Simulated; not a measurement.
**LiHg: response to strain, displacements and fields**

Program: an electronic-structure code. Level of theory: DFT LDA, scalar-relativistic, plane waves, PAW. These are calculated values, not measurements.

## Step 1: The starting structure

Symmetry: Pm-3m, No. 221, cubic system. Conventional cell: a = 3.287 Å, b = 3.287 Å, c = 3.287 Å, α = 90.00°, β = 90.00°, γ = 90.00°. Li (site symmetry m-3m) is surrounded by 8 Hg at 2.85 Å. Hg (site symmetry m-3m) has 8 Li at 2.85 Å as nearest neighbours.

Structure file:

```xyz
2
Lattice="3.2870 0.0000 0.0000 0.0000 3.2870 0.0000 0.0000 0.0000 3.2870" Properties=species:S:1:pos:R:3 pbc="T T T"
Li    0.0000    0.0000    0.0000
Hg    1.6435    1.6435    1.6435
```

Source of the structure: the Crystallography Open Database.

(A quick probe on a coarse mesh, which set the mesh and smearing, is not shown.)

## Step 3: Relaxing cell and atoms

Contents of input.yaml:

```yaml
crystal:
  lattice:
    - [3.287, 0.0, 0.0]
    - [0.0, 3.287, 0.0]
    - [0.0, 0.0, 3.287]
  atoms:
    - { symbol: Li, position: [0.0, 0.0, 0.0] }
    - { symbol: Hg, position: [0.5, 0.5, 0.5] }
basis:
  ecutwfc: 420
kpoints:
  mp_grid: { grid: [12, 12, 12] }
hamiltonian:
  xc: lda
scf:
  occupations: { method: gaussian, width: 0.1 }
output:
  forces: true
  stress: true
  eigenvalues: true
relax:
  adjacent_minimum: "off"
  f_tol: 0.005
  max_steps: 80
  cell: { stress_tol: 0.05 }
```

Launch:

```console
> dft run input.yaml --threads 1 --pin off --max-ram 2560MiB --backend cpu --events-out ev --progress --plain --runs-dir out
```

Q: Estimate wall time and peak memory on 1 thread of an Arm CPU, shared host.

About 15 s, with a peak of 0.33 GiB.
